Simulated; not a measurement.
**ZnF2: the cell at several levels of theory**

The task here is to estimate one member of a computed series from the others.

The runs shown are made with an electronic-structure code. PAW datasets, plane waves, zero pressure. These are computed values for a spin-unpolarised cell that may be hypothetical; none is a measurement.

## The structure to begin with

In-plane lattice: a = 2.147 Å, b = 2.147 Å, γ = 120.0°; thickness between the outer nuclei 2.10 Å. Zn has 6 F at 1.62 Å; F has 3 Zn at 1.62 Å.

Coordinates:

```
CELL_PARAMETERS angstrom
2.14747 0.00000 0.00000
-1.07373 1.85976 0.00000
0.00000 0.00000 18.00000
ATOMIC_POSITIONS crystal
Zn 0.33333 0.66667 0.50000
F 0.66667 0.33333 0.55824
F 0.66667 0.33333 0.44176
```
The sheet repeats along a and b alone.

The first run:

File input.yaml:

```yaml
crystal:
  lattice:
    - [2.14746967, 0.0, 0.0]
    - [-1.073734835, 1.8597632881, 0.0]
    - [0.0, 0.0, 18.0]
  atoms:
    - { symbol: Zn, position: [0.3333333333, 0.6666666667, 0.5] }
    - { symbol: F, position: [0.6666666667, 0.3333333333, 0.5582428344] }
    - { symbol: F, position: [0.6666666667, 0.3333333333, 0.4417571656] }
  periodic: [true, true, false]
kpoints:
  mp_grid: { grid: [12, 12, 1] }
hamiltonian:
  xc: pbe
scf:
  occupations: { method: fermi_dirac, width: 0.02 }
relax:
  f_tol: 0.005
  cell: {}
```

On the command line:

```
$ dft run input.yaml --threads 4 --pin off --max-ram 5529MiB --backend cpu --events-out ev --progress --plain --runs-dir out
```

Steps of the session up to this table: PBE: cell and atoms; r2SCAN: cell and atoms; PBEsol: cell and atoms; Relaxation with LDA; Relaxation with HSE06.

One of the session's tables, all rows but one given; the rest of the session is left out.

| level | a (Å) | area (Å²/atom) |
| --- | --- | --- |
| PBE | 3.002 | 2.601 |
| r2SCAN | 2.944 | 2.502 |
| PBEsol | ? | ? |
| LDA | 2.893 | 2.416 |
| HSE06 | 2.976 | 2.556 |

Estimate the missing values for PBEsol.

The run gave: a (Å): 2.943; area (Å²/atom): 2.500. In the column «a (Å)» it lies between LDA (2.893) and r2SCAN (2.944).

In words: From the start to the first minimum the area moved by +95.4 %. LDA gives the smallest cell and PBE the largest; they differ by 7.7 % in area, a mean of 3.8 % in length. The meshes differ: PBE 12×12×1, r2SCAN 12×12×1, PBEsol 12×12×1, LDA 12×12×1, HSE06 6×6×1.

Caveats from the session: Warnings in the runs' records: slab cell height set.

Wall time of the runs with 3 atoms in the input: PBEsol relaxation, 19 s; LDA relaxation, 20 s; r2SCAN relaxation, 38 s; PBE relaxation, 55 s; HSE06 relaxation, 5.3 min. They ran on 4 threads of Arm Neoverse N1. Each time covers all that its run computed. The hosts were shared, and the program was a development build.
